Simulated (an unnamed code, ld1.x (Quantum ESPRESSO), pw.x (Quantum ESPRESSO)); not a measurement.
## Equation-of-state test of one TM potential (boron)

- Element: boron
- Generator: ld1.x (Quantum ESPRESSO) 7.5
- Type: norm-conserving Troullier–Martins (Kleinman–Bylander form)
- Functional: PBEsol
- Relativity: scalar-relativistic
- Frozen core: [He]
- Valence charge: 3
- Reference configuration: 2s2 2p1
- Partial waves: 2s (bound): rc 1.40 bohr; 3d channel at 0.35 Ry: rc 3.05 bohr; 2p (bound): rc 3.60 bohr
- Local potential: the p channel
- Core correction: Bessel-smoothed model core inside 0.75 bohr

Atomic tests: cutoffs needed: 21 Ry and 50 Ry (the cutoffs (Ry, on a coarse ladder) from which the occupation-weighted sum of valence levels, in a spherical-Bessel basis at the reference potential, stays within 10 and 1 mRy of its value at 400 Ry); ghost test: no extra level below or beside the all-electron valence levels (s, d, p, f tested) (spherical-Bessel basis up to 400 Ry, 20 bohr box); configuration tests: 1 of 7 tests not solved or not reliable.

Crystal test: fcc B in pw.x 7.5, no spin, 18³ k-points, Fermi–Dirac smearing 0.01 Ry, cutoffs 60/240 Ry. The reference is all-electron LAPW (unnamed code) with the same functional, mesh and smearing; V0 and B0 come from Birch–Murnaghan fits to the pressures at five volumes. Errors are pseudo minus all-electron; Δ is the rms difference of the E(V) curves that follow from these fits, minima aligned, over ±6 % about the mean V0. Mesh and smearing are coarse, so the numbers serve the comparison and aren't converged zero-temperature values; the lattice is a test structure that the element need not adopt.

```csv
V (Å³/atom),P all-electron (GPa),P pseudo (GPa)
5.544,15.12,127.51
5.690,6.84,117.51
5.836,-0.51,108.20
5.982,-7.04,99.49
6.128,-12.83,91.38
```

All-electron: a0 = 2.856 Å (V0 = 5.83 Å³/atom), B0 = 278.7 GPa.

Pseudopotential: converged, but broken (pressure over 100 GPa off). The pressure does not cross zero within the volumes sampled, so no fit is given. The largest radius (3.60 bohr) exceeds half the bond length (1.91 bohr), so the spheres overlap, which is one possible source of error among others. The free energy does not fall steadily as the cutoff rises, most likely since the density grid, which shrinks with it, is too coarse for the model core; the lower cutoffs are not converged. Atomic configuration tests: 1 of 7 tests not solved or not reliable. A pressure error of this size marks a broken potential; the numbers have no physical meaning.

At the middle volume, how do free energy and pressure move when the wave cutoff is lowered (ecutrho kept at four times it)?

| cutoff (Ry) | shift of F (meV/atom) | shift of P (GPa) |
| --- | --- | --- |
| 27 | -6.2 | +3.07 |
| 36 | +10.0 | +0.15 |
| 48 | +6.0 | -0.36 |

The 8 pw.x runs together took about 20 s on one core of a shared server CPU.
